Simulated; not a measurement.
Is this In₂GaAs₃ structure a true minimum?

It was reached by relaxing an invented guess, and it needn't be the stable form of this composition.

These are results of DFT PBE, scalar-relativistic, plane waves, PAW, not measurements. Plane waves to 420 eV, a k mesh through Γ of 12×12×2 on the computed 12-atom cell and Gaussian smearing (0.10 eV); no spin polarisation.

The cell below (12 atoms, space group P3m1 (No. 156)) is relaxed within its symmetry.

```
CELL_PARAMETERS angstrom
4.26140 0.00000 0.00000
-2.13070 3.69048 0.00000
0.00000 0.00000 21.09478
ATOMIC_POSITIONS crystal
In 0.33333 0.66667 0.66414
In 0.33333 0.66667 0.00860
In 0.66667 0.33333 0.49194
In 0.66667 0.33333 0.83635
Ga 0.33333 0.66667 0.32797
Ga 0.66667 0.33333 0.17239
As 0.33333 0.66667 0.13595
As 0.33333 0.66667 0.44656
As 0.33333 0.66667 0.79086
As 0.66667 0.33333 0.29154
As 0.66667 0.33333 0.61869
As 0.66667 0.33333 0.96300
```

For the test it was strained at random (σ = 1.5 % a component), the atoms were moved at random (σ = 0.10 Å), and all was relaxed again on a coarse 6×6×1 mesh (in the run’s order of axes) with 0.20 eV smearing, with no symmetry imposed.

**Question.** What happens?

**Answer.** It returns, within 1 meV/atom of the unmoved cell on that mesh and with the same symmetry when read at 0.1 Å (Cm at 0.01 Å, so small strains and shifts remain). So it is stable against the distortions that fit this cell and that this random move excites. Modes that don't fit the cell aren't tested.

Wall times with 12 atoms in the input, where recorded: PBE single point, 5 s; PBE cell relaxation (2 runs), 69 to 87 s each. They ran on 4 threads of Intel Xeon Platinum 8375C (Ice Lake). Launch command: `dft run input.yaml --threads 4 --pin off --max-ram 8192MiB --backend cpu --events-out ev --progress --plain --runs-dir out`. The times give a sense of scale, and aren't a controlled comparison. The hosts were shared, and the program was a development build.
